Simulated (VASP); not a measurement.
# Al32H2O49 in VASP: settings compared

Aim: see how the results for Al32H2O49 move with the level of theory and the settings. Levels: RPBE, RPBE+D3(BJ). Tasks: single point.

Everything below comes from runs of VASP 6.6.1. Logs are shortened: lines on timing, memory, paths and dates and some standing lists are left out, and cuts for length are marked.

**1. Starting point**

The cell holds a slab with vacuum, 83 atoms: a = 9.518 Å, b = 9.518 Å, c = 23.672 Å, α = 90.00°, β = 90.00°, γ = 120.00°.

The cell was built by a generator and needn't be a form met in nature.

**2. Single point, RPBE**

The input, INCAR:

```
ALGO = Normal
EDIFF = 1E-6
ENCUT = 400
GGA = RP
ISIF = 2
ISMEAR = 0
ISYM = 0
LASPH = True
LCHARG = False
LREAL = Auto
LWAVE = False
NBANDS = 243
NELM = 100
PREC = Accurate
SIGMA = 0.05
```

The input, KPOINTS:

```
k-points
0
Gamma
  1 1 1
```

The input, POSCAR:

```
Al32H2O49                               
1.0
    9.5180000000      0.0000000000      0.0000000000
   -4.7590000000      8.2428297932      0.0000000000
    0.0000000000      0.0000000000     23.6715122133
  Al              O               H             
    32    49     2
Selective dynamics
Direct
     0.0000000000000000    0.0000000000000000    0.1970793679999971   F   F   F
     0.3338789136870193    0.1662303889172645    0.3812006909887435   T   T   T
     0.3309810775518759    0.1664869960461864    0.2694304606252733   T   T   T
     0.1670400863291539    0.3339965461253029    0.4233254932437735   T   T   T
     0.9979798563452522    0.9984638329913343    0.3698946280993218   T   T   T
     0.3333333332999970    0.1666666667000030    0.1056121796000014   F   F   F
     0.1666666667000030    0.3333333332999970    0.1764151007999999   F   F   F
     0.1638322687553782    0.3326338518137308    0.2882003553484610   T   T   T
     0.0000000000000000    0.5000000000000000    0.1970793679999971   F   F   F
     0.3387528156619190    0.6685261114656545    0.3804806753731074   T   T   T
     0.3336547472715036    0.6663119421886703    0.2690995175605287   T   T   T
     0.1698650527023266    0.8331313358618655    0.4241317668338804   T   T   T
     0.0027382744046379    0.5015906146993829    0.3697370789974870   T   T   T
     0.3333333332999970    0.6666666667000030    0.1056121796000014   F   F   F
     0.1666666667000030    0.8333333332999970    0.1764151007999999   F   F   F
     0.1690665913042071    0.8341604197293258    0.2887691998045630   T   T   T
     0.5000000000000000    0.0000000000000000    0.1970793679999971   F   F   F
     0.8327595875925393    0.1605375427968007    0.3809127932704612   T   T   T
     0.8310513334318241    0.1630639758253720    0.2693988297932933   T   T   T
     0.6694090985493134    0.3300054620740283    0.4048546480546567   T   T   T
     0.5036094412823547    0.9958649672915463    0.3699481974644666   T   T   T
     0.8333333332999970    0.1666666667000030    0.1056121796000014   F   F   F
     0.6666666667000030    0.3333333332999970    0.1764151007999999   F   F   F
     0.6668366272395894    0.3336548170428279    0.2862311525374000   T   T   T
     0.5000000000000000    0.5000000000000000    0.1970793679999971   F   F   F
     0.8387782963732764    0.6702981795028108    0.3790620291091782   T   T   T
     0.8359517588151044    0.6691549297291720    0.2686140521006764   T   T   T
     0.6682738226443050    0.8493027877676230    0.4486273116602221   T   T   T
     0.4939565110401256    0.4964807293282751    0.3645493200771399   T   T   T
     0.8333333332999970    0.6666666667000030    0.1056121796000014   F   F   F
[... 29 lines left out ...]
     0.9884721177857767    0.1665474376155644    0.3260914080184449   T   T   T
     0.8279652990259393    0.3249194174546678    0.3285084416051591   T   T   T
     0.6792199581026069    0.0129753559412714    0.3241770644425275   T   T   T
     0.8430922533539486    0.0010651551551146    0.4165528149569688   T   T   T
     0.4979257834599999    0.3450011251950276    0.4157473451983625   T   T   T
     0.6626485501707645    0.1502354901661306    0.4177625212033526   T   T   T
     0.5125032100354345    0.3334418650797322    0.2336827918108874   T   T   T
     0.6665627043155051    0.1802129033623762    0.2332366866575896   T   T   T
     0.8207648472127359    0.4874962394784092    0.2334882128326498   T   T   T
     0.6531200000000013    0.5000000000000000    0.1410136402000006   F   F   F
     0.5000000000000000    0.6531200000000013    0.1410136402000006   F   F   F
     0.8468799999999987    0.8468799999999987    0.1410136402000006   F   F   F
     0.9911970162938915    0.6675522414101421    0.3256053207123544   T   T   T
     0.8326505546250839    0.8184416482824509    0.3264136789597412   T   T   T
     0.6767533258482862    0.5091745539773940    0.3269059688844762   T   T   T
     0.8452865163051861    0.5100437685338115    0.4169379915148798   T   T   T
     0.4984998339908822    0.8367465501443304    0.4162633550024298   T   T   T
     0.6627630316981856    0.6600628126006700    0.4205932965997695   T   T   T
     0.5133846458331097    0.8337539517811193    0.2332957391981476   T   T   T
     0.6662437072571249    0.6781232461560358    0.2336782293027496   T   T   T
     0.8210563060934349    0.9852689188917374    0.2334572587930321   T   T   T
     0.6596607220075239    0.8189240497767678    0.5208738397241462   T   T   T
     0.7605766224566974    0.8617501041524364    0.5414961624321799   T   T   T
     0.6311783520675374    0.5844222553569607    0.4525064154931717   T   T   T
```

Potentials or basis: VASP PAW PBE potentials, release 64 (Al, O, H).

The run is started by

```bash
cat potpaw_PBE.64/Al/POTCAR potpaw_PBE.64/O/POTCAR potpaw_PBE.64/H/POTCAR > POTCAR
mpirun -np 8 vasp_gam > vasp.out
```

OUTCAR:

```text
EDIFF = 1E-6
   ENCUT = 400
   GGA = RP
   ISIF = 2
   ISMEAR = 0
   ISYM = 0
   LASPH = True
   LREAL = Auto
   NELM = 100
   PREC = Accurate

 ion  position               nearest neighbor table
   1  0.000  0.000  0.197-  80 1.85  43 1.85  54 1.86  71 1.97  34 1.97  33 1.97   7 2.79  31 2.79
                            15 2.79  27 3.21   3 3.22  19 3.23
   2  0.334  0.166  0.381-  41 1.80  39 1.80  64 1.83  38 1.96  36 1.97  37 1.99   3 2.65  29 2.75
                             5 2.78  21 2.82  20 2.82  12 2.93   4 2.93
   3  0.331  0.166  0.269-  43 1.85  56 1.86  66 1.87  37 1.97  38 1.99  36 2.08   2 2.65  16 2.78
                             8 2.78  24 2.80   1 3.22  25 3.24  17 3.25
   4  0.167  0.334  0.423-  40 1.69  41 1.70  51 1.70   2 2.93  18 2.93  10 2.94  13 3.02  29 3.03
                             5 3.04   8 3.20
   5  0.998  0.998  0.370-  63 1.85  52 1.90  41 1.91  73 1.94  60 1.95  38 1.96  18 2.71  26 2.71
                             2 2.78   4 3.04  12 3.06  28 3.30  32 3.32
   6  0.333  0.167  0.106-  35 1.85  33 1.85  58 1.85   7 3.22  15 3.22  23 3.22
   7  0.167  0.333  0.176-  35 1.85  34 1.85  45 1.85  44 1.98  43 1.99  42 2.02   8 2.65   1 2.79
                            25 2.79   9 2.79   6 3.22  14 3.22  22 3.22
   8  0.164  0.333  0.288-  60 1.86  50 1.86  37 1.87  42 1.94  43 1.96  44 1.96   7 2.65  19 2.78
                             3 2.78  11 2.79   4 3.20  29 3.27  13 3.34
   9  0.000  0.500  0.197-  42 1.86  55 1.86  68 1.86  59 1.97  46 1.97  45 1.97  15 2.79  23 2.79
                             7 2.79  27 3.23  11 3.24  19 3.26
[... 76 lines left out ...]
  66  0.513  0.333  0.234-  25 1.86   3 1.87  24 1.92  23 2.00
  67  0.667  0.180  0.233-  19 1.86  17 1.86  24 1.92  23 1.98
  68  0.821  0.487  0.233-  27 1.86   9 1.86  24 1.92  23 1.99
  69  0.653  0.500  0.141-  30 1.85  23 1.85  25 1.97
  70  0.500  0.653  0.141-  31 1.85  14 1.85  25 1.97
  71  0.847  0.847  0.141-  30 1.85  31 1.85   1 1.97
  72  0.991  0.668  0.326-  16 1.86  26 1.94  13 1.94  27 2.01
  73  0.833  0.818  0.326-  32 1.86  26 1.90   5 1.94  27 1.98
  74  0.677  0.509  0.327-  24 1.89  29 1.90  26 1.97  27 2.05  20 2.49
  75  0.845  0.510  0.417-  20 1.72  26 1.80  13 1.90
  76  0.498  0.837  0.416-  28 1.74  10 1.78  21 1.85
  77  0.663  0.660  0.421-  83 0.98  28 1.90  26 1.90  29 2.06
  78  0.513  0.834  0.233-  17 1.86  11 1.86  32 1.98  31 1.99
  79  0.666  0.678  0.234-  27 1.85  25 1.86  32 1.98  31 2.00
  80  0.821  0.985  0.233-   1 1.85  19 1.85  32 1.97  31 1.99
  81  0.660  0.819  0.521-  82 0.97  28 1.73
  82  0.761  0.862  0.541-  81 0.97
  83  0.631  0.584  0.453-  77 0.98

IMPORTANT INFORMATION: All symmetrisations will be switched off!
NOSYMM: (Re-)initialisation of all symmetry stuff for point group C_1.

----------------------------------------------------------------------------------------

                                     Primitive cell

  volume of cell :    1857.1545

  direct lattice vectors                    reciprocal lattice vectors
     9.518000000  0.000000000  0.000000000     0.105064089  0.060658780  0.000000000
    -4.759000000  8.242829793  0.000000000     0.000000000  0.121317560  0.000000000
     0.000000000  0.000000000 23.671512213     0.000000000  0.000000000  0.042244872

  length of vectors
     9.518000000  9.518000000 23.671512213     0.121317560  0.121317560  0.042244872

  position of ions in fractional coordinates (direct lattice)
     0.000000000  0.000000000  0.197079368
     0.333878914  0.166230389  0.381200691
     0.330981078  0.166486996  0.269430461
     0.167040086  0.333996546  0.423325493
     0.997979856  0.998463833  0.369894628
     0.333333333  0.166666667  0.105612180
[... 75 lines left out ...]
     0.760576622  0.861750104  0.541496162
     0.631178352  0.584422255  0.452506415

  ion indices of the primitive-cell ions
   primitive index   ion index
[... 101 lines left out ...]

  Shift w.r.t. Gamma in fractional coordinates (k-lattice)
     0.000000000  0.000000000  0.000000000

[... 32 lines left out ...]
   ISIF   =      2    stress and relaxation
   ISYM   =      0    0-nonsym 1-usesym 2-fastsym
   POTIM  = 0.5000    time-step for ionic-motion
   TEBEG  =    0.0;   TEEND  =   0.0 temperature during run
   PSTRESS=    0.0 pullay stress
   NELECT =     392.0000    total number of electrons
   NUPDOWN=      -1.0000    fix difference up-down
   EMIN   =  10.00;   EMAX   =-10.00  energy-range for DOS
[... 5 lines left out ...]
     AMIX     =   0.40;   BMIX     =  1.00
     AMIX_MAG =   1.60;   BMIX_MAG =  1.00
  volume/ion in A,a.u.               =      22.38       151.00
  Fermi-wavevector in a.u.,A,eV,Ry     =   0.974737  1.841986 12.927065  0.950112
  Thomas-Fermi vector in A             =   2.105221
   LORBIT       =      0    0 simple, 1 ext, 2 COOP (PROOUT), +10 PAW based schemes
   GGA     = RP    functional components
   LHFCALC =     F    Hartree Fock is set to
   AEXX    =    0.0000 exact exchange contribution
   IVDW    =     0    specifies the selected vdW correction
   LEPSILON=     F    determine dielectric tensor
   LRPA    =     F    only Hartree local field effects (RPA)
 non-spin polarized calculation
 Gauss-broadening in eV      SIGMA  =   0.05
  energy-cutoff  :      400.00
  volume of cell :     1857.15
 maximum number of plane-waves:     16839
 NGX is ok and might be reduce to    64
   NGX = 31   NGY = 31   NGZ = 77

 number of electron     391.9999977 magnetization

 Free energy of the ion-electron system (eV)
  ---------------------------------------------------
  ext. energy  EPLUGINS =         0.00000000
  ---------------------------------------------------
  free energy    TOTEN  =      -560.68016746 eV

  energy without entropy =     -560.68016746  energy(sigma->0) =     -560.68016746

 E-fermi :  -0.1639     XC(G=0):  -5.0952

 val. band max:       -0.3988335705   @ k =   0.0000   0.0000   0.0000
 cond. band min:       0.0741945318   @ k =   0.0000   0.0000   0.0000
 fundamental gap:      0.4730281024
 Fermi energy:        -0.1639366960

 k-point     1 :       0.0000    0.0000    0.0000
  band No.  band energies     occupation
      1     -20.5847      2.00000
      2     -20.0393      2.00000
      3     -19.3480      2.00000
      4     -19.2833      2.00000
      5     -19.2116      2.00000
      6     -19.1658      2.00000
[... 200 lines left out ...]
    207       4.7384      0.00000
    208       5.2159      0.00000
 [bands above 208 left out]

------------------------ aborting loop because EDIFF is reached ----------------------------------------

  FORCE on cell =-STRESS in cart. coord.  units (eV):
  Direction    XX          YY          ZZ          XY          YZ          ZX
  --------------------------------------------------------------------------------------
  -------------------------------------------------------------------------------------
  Total       32.5701989     35.0288203    -36.5706324     -0.5940225      0.4512084     -0.0788687
  in kB       28.0984884     30.2195546    -31.5496843     -0.5124665      0.3892600     -0.0680404
  external PRESSURE =       8.9227862 kB  Pullay stress =       0.0000000 kB

 VOLUME and BASIS-vectors are now :
 -----------------------------------------------------------------------------
  energy-cutoff  :      400.00
  volume of cell :     1857.15
      direct lattice vectors                 reciprocal lattice vectors
     9.518000000  0.000000000  0.000000000     0.105064089  0.060658780  0.000000000
    -4.759000000  8.242829793  0.000000000     0.000000000  0.121317560  0.000000000
     0.000000000  0.000000000 23.671512213     0.000000000  0.000000000  0.042244872

 POSITION                                       TOTAL-FORCE (eV/Angst)
 -----------------------------------------------------------------------------------
      0.00000      0.00000      4.66517        -0.012564     -0.009623     -1.971273
      2.38677      1.37021      9.02360         0.007491      0.013169      0.081306
      2.35797      1.37232      6.37783         0.003075     -0.008544     -0.007790
      0.00040      2.75308     10.02075        -0.000198     -0.010406      0.162144
      4.74708      8.23017      8.75597         0.013004      0.014884      0.074158
      2.37950      1.37380      2.50000        -0.005499     -0.000489      6.252800
[... 75 lines left out ...]
      3.13810      7.10326     12.81803        -0.025454      0.016164      0.033232
      3.22629      4.81729     10.71151         0.009988      0.083507     -0.052414
 -----------------------------------------------------------------------------------
    total drift:                               -0.000136      0.001564     -0.017439

  FREE ENERGIE OF THE ION-ELECTRON SYSTEM (eV)
  ---------------------------------------------------
  free  energy   TOTEN  =      -560.6801674560 eV

  energy  without entropy=     -560.6801674560  energy(sigma->0) =     -560.68016746
```

Run time: 98 s. Hardware: 8 MPI ranks of Intel Xeon 6975P-C (Granite Rapids), shared host; peak memory 0.37 GiB.

What came out:

* Free energy: -560.6802 eV
* Largest force: 6.255 eV/Å
* Band gap on the k mesh: 0.47 eV, direct

Forces on the atoms (eV/Å):
```
Al  -0.013 -0.010 -1.971
Al   0.007  0.013  0.081
Al   0.003 -0.009 -0.008
Al   0.000 -0.010  0.162
Al   0.013  0.015  0.074
Al  -0.005  0.000  6.253
Al   0.001 -0.012 -0.813
Al   0.003  0.010  0.020
Al   0.047  0.021 -1.912
Al  -0.012 -0.005  0.068
Al  -0.003 -0.001 -0.006
Al  -0.008 -0.010  0.161
Al   0.005 -0.006  0.082
Al   0.009  0.002  6.251
Al   0.021  0.002 -0.753
Al  -0.001 -0.002  0.013
Al   0.039 -0.068 -1.885
Al  -0.008  0.020  0.071
Al   0.002  0.013 -0.006
Al  -0.003 -0.018  0.100
Al  -0.013  0.006  0.075
Al   0.002 -0.003  6.255
Al  -0.002 -0.011 -1.117
Al   0.003 -0.002  0.025
Al  -0.056  0.039 -1.937
Al   0.018 -0.012  0.072
Al   0.002 -0.009 -0.011
Al  -0.021  0.036  0.098
Al  -0.002 -0.018  0.080
Al  -0.006  0.009  6.243
Al  -0.009 -0.019 -0.606
Al  -0.002 -0.003  0.005
O    1.940  0.573 -1.502
O   -1.467  1.394 -1.505
O   -0.439 -1.945 -1.507
O    0.019 -0.019 -0.007
O   -0.014  0.018  0.000
O   -0.029 -0.022  0.009
O    0.026  0.032  0.222
O   -0.039  0.016  0.222
O   -0.001 -0.026  0.222
O   -0.034 -0.006 -0.017
O    0.018 -0.024 -0.013
O    0.013  0.028 -0.016
O    1.873  0.531 -1.464
O   -1.446  1.356 -1.483
O   -0.487 -1.908 -1.479
O    0.030  0.006 -0.001
O   -0.009  0.034  0.007
O   -0.023 -0.020  0.004
O    0.022  0.025  0.207
O   -0.021  0.010  0.215
O    0.001 -0.027  0.225
O   -0.033  0.005 -0.019
O    0.016 -0.030 -0.021
O    0.011  0.030 -0.016
O    1.906  0.590 -1.504
O   -1.439  1.376 -1.478
O   -0.472 -1.910 -1.482
O    0.038 -0.011  0.006
O    0.006  0.021 -0.002
O   -0.026 -0.032  0.011
O    0.022  0.010  0.157
O   -0.028 -0.006  0.226
O   -0.001 -0.012  0.243
O   -0.034  0.001 -0.016
O    0.016 -0.031 -0.019
O    0.018  0.030 -0.018
O    1.906  0.531 -1.467
O   -1.435  1.355 -1.507
O   -0.443 -1.962 -1.526
O    0.038 -0.008  0.006
O   -0.018  0.044  0.013
O   -0.023 -0.014  0.009
O    0.025  0.025  0.244
O    0.001  0.005  0.165
O    0.005 -0.096  0.235
O   -0.027  0.001 -0.012
O    0.013 -0.020 -0.016
O    0.011  0.027 -0.014
O    0.016 -0.001  0.320
H   -0.025  0.016  0.033
H    0.010  0.084 -0.052
```

Levels at points of the mesh, in eV from the valence-band top:
```
           k point  band 192  band 193  band 194  band 195  band 196  band 197  band 198  band 199  band 200  band 201
(0.00, 0.00, 0.00)     -0.40     -0.38     -0.37      0.00      0.00      0.47      0.90      0.90      0.91      3.78
```

Caveat: the cutoff is under 1.25 times the usual one of these potentials, so pressure, stress and relaxed cells hold a basis-set (Pulay) error; the PAW data sets were made with another functional, which shifts forces and pressure a little.

**3. Single point, RPBE+D3(BJ)**

Changes to INCAR since step 2:

```diff
@@ -7,2 +7,3 @@
 ISYM = 0
+IVDW = 12
 LASPH = True
```

KPOINTS is that of step 2.

POSCAR is that of step 2.

Potentials or basis: VASP PAW PBE potentials, release 64 (Al, O, H).

The run is started by

```bash
cat potpaw_PBE.64/Al/POTCAR potpaw_PBE.64/O/POTCAR potpaw_PBE.64/H/POTCAR > POTCAR
mpirun -np 8 vasp_gam > vasp.out
```

It took 1.9 min on 8 MPI ranks of Intel Xeon 6975P-C (Granite Rapids), shared host; peak memory 0.43 GiB.

Results (log left out):

* Free energy: -624.8406 eV
* Largest force: 7.218 eV/Å
* Band gap on the k mesh: 0.47 eV, direct
* Dispersion energy per atom: -0.773 eV

Forces on the atoms (eV/Å):
```
Al  -0.012 -0.009 -1.554
Al   0.009  0.006 -0.437
Al   0.013  0.019 -0.072
Al  -0.001 -0.011 -0.936
Al   0.046  0.044 -0.343
Al  -0.006  0.000  7.215
Al   0.002 -0.012 -0.374
Al   0.021  0.021  0.231
Al   0.043  0.020 -1.495
Al  -0.033 -0.013 -0.376
Al   0.006 -0.011 -0.080
Al  -0.008 -0.012 -0.936
Al   0.015 -0.014 -0.371
Al   0.009  0.002  7.214
Al   0.018  0.001 -0.310
Al  -0.010 -0.014  0.218
Al   0.041 -0.063 -1.467
Al  -0.012  0.036 -0.396
Al  -0.015  0.026 -0.076
Al  -0.027  0.005 -0.806
Al  -0.027  0.030 -0.350
Al   0.001 -0.003  7.218
Al  -0.002 -0.008 -0.693
Al  -0.009  0.006  0.234
Al  -0.052  0.035 -1.507
Al   0.004 -0.054 -0.370
Al   0.004 -0.028 -0.097
Al  -0.017  0.051 -0.889
Al   0.032 -0.063 -0.330
Al  -0.006  0.008  7.208
Al  -0.007 -0.018 -0.157
Al  -0.010 -0.005  0.135
O    1.919  0.576 -1.338
O   -1.459  1.375 -1.341
O   -0.426 -1.929 -1.343
O    0.025  0.001 -0.004
O   -0.024  0.017  0.016
O   -0.024 -0.036  0.024
O    0.050  0.048  0.039
O   -0.067  0.017  0.038
O    0.002 -0.053  0.043
O   -0.025 -0.011  0.000
O    0.017 -0.012  0.007
O    0.006  0.020  0.009
O    1.853  0.535 -1.300
O   -1.439  1.337 -1.319
O   -0.474 -1.892 -1.315
O    0.022  0.004 -0.013
O   -0.025  0.031  0.019
O   -0.006 -0.029  0.019
O    0.046  0.041  0.043
O   -0.043  0.017  0.049
O    0.011 -0.052  0.047
O   -0.021  0.001  0.002
O    0.014 -0.019 -0.001
O    0.003  0.023  0.000
O    1.886  0.594 -1.340
O   -1.431  1.358 -1.313
O   -0.461 -1.894 -1.318
O    0.046  0.005  0.017
O   -0.010  0.011  0.001
O   -0.035 -0.021  0.014
O    0.026  0.004  0.002
O   -0.050  0.013  0.052
O    0.011 -0.046  0.078
O   -0.026 -0.002  0.007
O    0.017 -0.020  0.000
O    0.007  0.025  0.001
O    1.887  0.534 -1.302
O   -1.428  1.335 -1.344
O   -0.430 -1.946 -1.362
O    0.043 -0.002  0.018
O   -0.015  0.045  0.003
O   -0.006 -0.035  0.014
O    0.033  0.047  0.071
O    0.002  0.012  0.008
O   -0.008 -0.095  0.062
O   -0.015 -0.003  0.010
O    0.011 -0.011  0.007
O    0.003  0.019  0.007
O    0.019 -0.010  0.201
H   -0.037  0.013 -0.038
H    0.014  0.090 -0.187
```

Levels at points of the mesh, in eV from the valence-band top:
```tsv
k point	band 193	band 194	band 195	band 196	band 197	band 198	band 199	band 200
(0.00, 0.00, 0.00)	-0.38	-0.37	0.00	0.00	0.47	0.90	0.90	0.91
```

Caveat: the cutoff is under 1.25 times the usual one of these potentials, so pressure, stress and relaxed cells hold a basis-set (Pulay) error; the PAW data sets were made with another functional, which shifts forces and pressure a little.
